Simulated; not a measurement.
The calculation used an electronic-structure code, DFT PBE, scalar-relativistic, plane waves, PAW, and for the lanthanide a 4f-in-core norm-conserving potential. All cells share a 690 eV cutoff and Γ-centred k meshes spaced at most about 0.3 Å⁻¹ (about 0.25 or finer for metals, 2π included). No spin polarisation in the final relaxations.

Temperature and zero-point effects are left out.

Compare these two cells of SmB₂Br, each relaxed at this level.

1.

```yaml
crystal:
  lattice:
    - [4.35497, 0.00000, 0.00000]
    - [-2.17749, 3.77152, 0.00000]
    - [0.00000, 0.00000, 5.75499]
  atoms:
    - { symbol: Sm, position: [0.00000, 0.00000, 0.00000] }
    - { symbol: B, position: [0.33333, 0.66667, 0.00000] }
    - { symbol: B, position: [0.66667, 0.33333, 0.00000] }
    - { symbol: Br, position: [0.00000, 0.00000, 0.50000] }
```

2.

```yaml
crystal:
  lattice:
    - [2.15598, 1.24475, 5.52583]
    - [-2.15598, 1.24475, 5.52583]
    - [0.00000, -2.48951, 5.52583]
  atoms:
    - { symbol: Sm, position: [0.50000, 0.50000, 0.50000] }
    - { symbol: B, position: [0.85240, 0.85240, 0.85240] }
    - { symbol: B, position: [0.14760, 0.14760, 0.14760] }
    - { symbol: Br, position: [0.00000, 0.00000, 0.00000] }
```

Problem. Which form is favoured at zero pressure, and by what margin per atom?

Solution. Cell 1 is lower, by 16 meV/atom. Cell 1 has space group P6/mmm (No. 191), 23.6 Å³/atom and no gap on its mesh; cell 2 has space group R-3m (No. 166), 22.2 Å³/atom and no gap. Counting B or Br atoms around Sm (for each partner element, those within 1.25 times its shortest distance or 1.15 times the sum of covalent radii, where it is the nearest in units of that sum or under 1.3; a plus sign parts groups by distance over the sum of covalent radii), cell 1 has Sm 8 and cell 2 has Sm 6+6. The lower one is the more open, so pressure narrows the difference. Even the lower one lies +0.78 eV/atom against the reference forms of the elements (uncorrected), so neither is stable at this level. In cell 1, around Sm lie 6 B at 2.51 Å and 2 Br at 2.88 Å; around B lie 3 Sm at 2.51 Å and 3 B at 2.51 Å; Br is surrounded by 2 Sm at 2.88 Å. In cell 2, around Sm lie 6 B at 2.51 Å and 6 Br at 3.72 Å; around B lie 1 Br at 2.45 Å, 3 Sm at 2.51 Å and 3 B at 2.57 Å; Br has 2 B at 2.45 Å. Both come from invented guesses. A third cell relaxed alike, in P4/mmm, lies 0.44 eV/atom below the lower of the two.

Cells relaxed within their symmetry can be saddle points.

The lanthanide is trivalent by construction, without f bands, f moments or other valences.

Time and hardware: 3 of the runs behind this (PBE cell relaxation; inputs of 4 atoms) needed 2.6 to 6.6 min of wall time each, on one thread of AMD EPYC (Zen 3). Launch command: `dft run input.yaml --threads 1 --pin off --max-ram 2560MiB --backend cpu --events-out ev --progress --plain --runs-dir out`. The hosts were shared, and the program was a development build.
